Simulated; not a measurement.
RuAs₂ (CdI2-type structure)

The computed numbers are results of PBE, scalar-relativistic (no spin polarisation) in a plane-wave PAW code at 420 eV, Γ-centred 12×12×6 mesh, 0.05 eV Gaussian smearing. The datasets are the program's generated set soft_2.

```
Ru As
1.0
     3.26045    0.00000    0.00000
    -1.63022    2.82363    0.00000
     0.00000    0.00000    5.56803
Ru As
1 2
Cartesian
  0.0000 0.0000 0.0000
  0.0000 1.8824 1.6799
  1.6302 0.9412 3.8881
```

The start was a prototype's sites filled with these elements. The Crystallography Open Database lists the compound in space group Pnnm, so this is a trial structure.

The geometry was relaxed with PBE and stays fixed; the gap of the first row includes a band path, the others are on their meshes. A negative pressure means that the level wants a smaller cell.

| level | k-mesh | gap (eV) | P (GPa) | rough cost (core-min) |
| --- | --- | --- | --- | --- |
| PBE | 12×12×6 | metal | 0.0 | – |
| LDA | 12×12×6 | metal | -8.5 | 0.11 |
| PBEsol | 12×12×6 | metal | -5.7 | 0.11 |
| r²SCAN | 12×12×6, 500 eV | metal | -2.6 | 0.3 |

Task: And under HSE06 (8×8×4): gap, pressure?

Result: Gap zero (metallic), pressure -6.2 GPa; cost of the order of 80 core-seconds.

Task: And under PBE with spin–orbit coupling (12×12×6): gap, pressure?

Result: Gap zero (metallic), pressure 0.1 GPa; cost roughly 60 core-seconds.

**Reading the ladder.**

To first order a pressure P at this geometry moves the equilibrium volume by ΔV/V ≈ P/B0, with B0 = 95 GPa from PBE's equation of state: r²SCAN −2.63/95.0 = −2.8 %, about 16.6 Å³/atom; PBEsol −5.68/95.0 = −6.0 %, about 16.1 Å³/atom; LDA −8.46/95.0 = −8.9 %, about 15.6 Å³/atom; HSE06 −6.18/95.0 = −6.5 %, about 16.0 Å³/atom (from 17.09). These are estimates, not relaxations, and those over 6 % overshoot where the cell shrinks, since it stiffens.

The pressures rise from LDA over PBEsol to PBE. The gradient terms favour an uneven density and so weaken the binding; PBEsol's are smaller than PBE's, and LDA has none.

The hybrid's mesh is coarser. The hybrid's pressure is less tightly converged. Pressures are a third of the stress tensor's trace; costs are rough, on shared cores (Arm Neoverse V2).
